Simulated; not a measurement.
# Sr, dhcp: geometry optimisation

All numbers below come from DFT, PBE, plane waves (420 eV) with PAW, scalar-relativistic.

k-point mesh 9×9×3, Fermi-Dirac smearing 0.1 eV, no spin polarisation. Cell and atoms relax.

Starting structure:

```
CELL_PARAMETERS angstrom
4.30253 0.00000 0.00000
-2.15126 3.72610 0.00000
0.00000 0.00000 14.05205
ATOMIC_POSITIONS crystal
Sr 0.00000 0.00000 0.00000
Sr 0.00000 0.00000 0.50000
Sr 0.33333 0.66667 0.25000
Sr 0.66667 0.33333 0.75000
```

What cell does the relaxation end in?

P6_3/mmc with a = 4.270 Å, c = 13.973 Å (c/a = 3.273); 55.15 Å³ per atom against 56.32 at the start (-2.1 %).

How much energy does the relaxation gain?

0.9 meV per atom.

Path of the relaxation (the plane waves are chosen anew near the end, which can shift the energy a little):

```tsv
step	E − E(final) (meV/atom)	V (Å³/atom)	P (GPa)	max force (eV/Å)
0	0.86	56.319	-0.23	0.000
1	0.34	55.889	-0.15	0.000
2	-0.01	55.150	0.00	0.000
3	0.00	55.150	0.00	0.000
```

The PBE relaxation behind this (4 atoms in its input) took 40 s on one thread (processor not recorded). The program was a development build.
